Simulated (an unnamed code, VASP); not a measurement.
## GeSe in VASP and in the unnamed code

The input POSCAR:

```
GeSe
1.0
    0.0000000000      2.8108905636      2.8108905636
    2.8108905636      0.0000000000      2.8108905636
    2.8108905636      2.8108905636      0.0000000000
Ge Se
1 1
Direct
    0.0000000000      0.0000000000      0.0000000000
    0.5000000000      0.5000000000      0.5000000000
```

Contents of INCAR.step1:

```
SYSTEM = GeSe
  ALGO = Normal
  EDIFF = 1E-5
  ENCUT = 520
  GGA = PE
  ISIF = 2
  ISMEAR = -1
  LASPH = .TRUE.
  LREAL = .FALSE.
  LWAVE = .TRUE.
  NBANDS = 17
  NELM = 100
  PREC = Accurate
  SIGMA = 0.02
```

Contents of INCAR.step2:

```
SYSTEM = GeSe
  ALGO = Normal
  EDIFF = 1E-7
  ENCUT = 520
  GGA = PE
  HFSCREEN = 0.2079
  ISIF = 2
  ISMEAR = -1
  ISTART = 1
  LASPH = .TRUE.
  LCHARG = .TRUE.
  LELF = .TRUE.
  LHFCALC = .TRUE.
  LREAL = .FALSE.
  LVHAR = .TRUE.
  LWAVE = .FALSE.
  NBANDS = 17
  NELM = 100
  PREC = Accurate
  PRECFOCK = Normal
  SIGMA = 0.02
```

KPOINTS

```
k-points
0
G
  4 4 4
  0 0 0
```

Input for the unnamed code:

```yaml
crystal:
  lattice:
    - [0.0, 2.8108905636, 2.8108905636]
    - [2.8108905636, 0.0, 2.8108905636]
    - [2.8108905636, 2.8108905636, 0.0]
  atoms:
    - { symbol: Ge, position: [0.0, 0.0, 0.0] }
    - { symbol: Se, position: [0.5, 0.5, 0.5] }
kpoints:
  mp_grid: { grid: [4, 4, 4] }
hamiltonian:
  xc: hse06
scf:
  occupations: { method: fermi_dirac, width: 0.02 }
  n_extra_bands: 4
output:
  forces: true
  stress: true
  eigenvalues: true
basis:
  ecutwfc: 750
```

Alike in both runs: task single point; functional HSE06; k mesh 4 × 4 × 4; occupations fermi-dirac, width 0.02 eV; no spin polarisation.

```csv
,VASP,unnamed code
version,VASP 6.6.1,unnamed code
potentials or method,"VASP PAW PBE potentials, release 64 (Ge_d, Se)",plane waves
plane-wave cutoff (eV),520,750
valence electrons in the cell,20,30
```

```csv
,VASP,unnamed code,unnamed code less VASP
pressure (GPa),0.0,0.1,+0.07
```

The functional is the same, so the differences come from potentials, cutoffs and numerics. The two sets of potentials don't hold the same shells in valence. The unnamed code warned: «stress_exchange_threshold_loose».

Caveats: the k mesh is coarse (spacing up to 0.48 Å⁻¹), so the values aren't converged, least of all with exact exchange; the PAW data sets were made with another functional, which shifts forces and pressure a little (VASP). A k mesh can miss the band edges.

Run times:

- unnamed code: 31 s of wall time on 4 threads (processor not recorded), started by `dft run input.yaml --threads 4 --pin off --max-ram 3686MiB --backend cpu --events-out ev --progress --plain --runs-dir out`.

Each run was timed once on a host shared with other jobs, which can slow it. A time includes anything else that the run computed. The unnamed code was a development build. These times show the scale of the cost.
